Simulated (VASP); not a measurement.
# KH (strained zincblende): one PBE single-point calculation in two programs

```cif
data_structure
_symmetry_space_group_name_H-M 'P 1'
_symmetry_Int_Tables_number 1
_cell_length_a 4.4852
_cell_length_b 4.4852
_cell_length_c 4.5784
_cell_angle_alpha 59.310
_cell_angle_beta 59.310
_cell_angle_gamma 61.379
_cell_volume 65.07
loop_
_atom_site_label
_atom_site_type_symbol
_atom_site_fract_x
_atom_site_fract_y
_atom_site_fract_z
_atom_site_occupancy
K1 K 0.00000 0.00000 0.00000 1
H1 H 0.25000 0.25000 0.25000 1
```

The two codes use different PAW datasets and cutoffs. VASP's cell holds 10 valence electrons and the unnamed code's 10. The unnamed code's stress includes a Pulay correction; VASP's doesn't.

Cutoffs: 520 eV in VASP, 420 eV in the unnamed code. k meshes: 8×8×8 and 8×8×8.

```csv
,VASP,unnamed code
gap between bands v and c,3.52 eV,3.52 eV
least direct gap,3.75 eV,3.75 eV
pressure,-0.7 GPa,-0.7 GPa
```

Band v is the last that the valence electrons fill when counted band by band, and c is the next. Levels in eV from the top of v, the unnamed code:

```json
{"point": "Γ", "v−1": "-12.79", "v": "-1.41", "c": "5.40", "c+1": "6.79"}
{"point": "X", "v−1": "-12.83", "v": "0.00", "c": "3.86", "c+1": "5.16"}
{"point": "K", "v−1": "-12.82", "v": "-0.06", "c": "4.18", "c+1": "4.75"}
{"point": "L", "v−1": "-12.81", "v": "-0.34", "c": "3.52", "c+1": "6.63"}
{"point": "W", "v−1": "-12.83", "v": "-0.02", "c": "4.37", "c+1": "5.00"}
```

VASP:

```tsv
point	v−1	v	c	c+1
Γ	-12.79	-1.41	5.40	6.80
X	-12.84	0.00	3.86	5.16
K	-12.82	-0.06	4.18	4.75
L	-12.81	-0.34	3.52	6.64
W	-12.83	-0.02	4.36	5.00
```

Timing: the PBE single point behind this (2 atoms in its input) took 76 s on one MPI rank of Intel Xeon Platinum 8488C. Launch command: `mpirun -np 1 vasp_std`. The host was shared with other jobs, which can slow a run.
